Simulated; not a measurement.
## Migration barriers of anion vacancies in rocksalt crystals

Calculated with an electronic-structure code (density functional theory, PAW, plane waves); no spin–orbit coupling unless a column names it. Nudged elastic band with a climbing image, PBEsol, fixed supercells of 63 atoms, the single k point (¼, ¼, ¼) without its symmetry partners, no charge corrections. The last column is HSE06 on the PBEsol first end and highest image.

| crystal | atom that jumps | cell charge | moment (μB) | jump of the moving atom (Å) | barrier forward (eV) | barrier back (eV) | HSE06 forward (eV) |
| --- | --- | --- | --- | --- | --- | --- | --- |
| BaO | O | +2 | 0 (no spin) | 3.74 | 0.71 | 0.70 | 0.87 |
| CaO | O | 0 | 0 (no spin) | 3.40 | 3.32 | 3.32 | 3.98 |
| CaS | S | +2 | 0 (no spin) | 3.84 | 1.93 | 1.93 | 2.10 |
| LiBr | Br | +1 | 0 (no spin) | 3.66 | 0.77 | 0.77 | 0.78 |
| LiF | F | 0 | 1.0 | 2.86 | 1.99 | 1.99 | – |
| MgO | O | 0 | 0 (no spin) | 3.00 | 4.27 | 4.27 | – |
| MgO | O | +2 | 0 (no spin) | 2.84 | 2.24 | 2.24 | 2.27 |
| MgSe | Se | +2 | 0 (no spin) | 3.67 | ? | ? | ? |
| NaF | F | +1 | 0 (no spin) | 3.12 | 0.82 | 0.82 | 0.85 |
| SrO | O | +2 | 0 (no spin) | 3.50 | 1.56 | 1.56 | 1.65 |

Q: Estimate the barrier for the jump of Se in MgSe (anion vacancy, charge +2).

A: The run gave 1.60 eV forward and 1.60 eV back, HSE06 1.69 eV forward.

Q: With an assumed attempt frequency of 10¹³ per second, and taking the larger of each row's two barriers, how often does the easiest jump occur at 300 K and at 1000 K?

A: O in BaO (q = +2), 0.71 eV: 10¹³·exp(−0.71/0.02585) ≈ 1e+01 and 10¹³·exp(−0.71/0.08617) ≈ 3e+09 per second.

Each band follows one chosen jump, which needn't be the easiest path. The one k point singles out an axis, so ends can be distorted along it. These are migration barriers alone; diffusion also needs the defect to form.

Timing: 10 timed runs behind this (PBEsol path search; inputs of 63 atoms) needed 14 to 39 s of wall time each (median 24 s), on one NVIDIA GB200 or GB300 GPU, with 8 threads of Arm Neoverse V2. Launch command of the longest: `dft run in.yaml --threads 8 --pin off --max-ram 118750MiB --runs-dir r --events-out ev --progress --plain --backend cuda --devices 0, --max-vram 170GiB`. The hosts were shared with other jobs. The program was a development build.
